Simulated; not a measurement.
# Levels of theory for InGaBi2 (ordering on zincblende)

All numbers come from an electronic-structure code. Simulation only: non-magnetic, and no claim that this is the phase found in nature.

An ordered 4-atom cell of InGaBi2 on the zincblende lattice (P-4m2), relaxed with r2SCAN. The symmetry is P-4m2 (No. 115, tetragonal); conventional cell a = 4.644 Å, c = 6.546 Å, 35.29 Å³ an atom. Around Ga lie 4 Bi at 2.78 Å; around Bi lie 2 Ga at 2.78 Å and 2 In at 2.90 Å; around In lie 4 Bi at 2.90 Å.

```
CELL_PARAMETERS angstrom
4.64355 0.00000 0.00000
0.00000 4.64355 0.00000
0.00000 0.00000 6.54642
ATOMIC_POSITIONS crystal
Ga 0.00000 0.00000 0.00000
Bi 0.00000 0.50000 0.23370
In 0.50000 0.50000 0.50000
Bi 0.50000 0.00000 0.76630
```

Relaxed lattice by functional, symmetry kept:
```csv
functional,k mesh,a (Å),c (Å),volume (Å³/atom)
PBE,6×6×4,4.714,6.636,36.86
r2SCAN,6×6×4,4.644,6.546,35.29
```

Band edges at fixed r2SCAN geometry:

| level | k mesh | gap (eV) | kind | edges | least direct gap (eV) | rough cost |
| --- | --- | --- | --- | --- | --- | --- |
| PBE | 6×6×4 | none (overlap 0.49) | – | – | – | 30 core-seconds |
| PBE+SOC | 6×6×4 | none (overlap 0.89) | – | – | – | 110 core-seconds |
| r2SCAN | 6×6×4 | none (overlap 0.29) | – | – | – | 40 core-seconds |

All runs use a smearing of 0.02 eV.
Wave cutoffs: 420 eV, 500 eV (r2SCAN).
Costs come from shared machines and give only the order; PBE's includes the band path.

r2SCAN gives no gap: the lowest nominally empty band dips 0.29 eV below the top of the last filled one (its bottom at R, the top at Γ), so the cell is a metal or semimetal at this level. PBE+SOC gives no gap: the lowest nominally empty band dips 0.89 eV below the top of the last filled one (its bottom at R, the top at Γ), so the cell is a metal or semimetal at this level.

No level opens a gap, but no hybrid is among them, and semilocal functionals can close a real gap.

Only the levels marked +SOC include spin-orbit coupling.
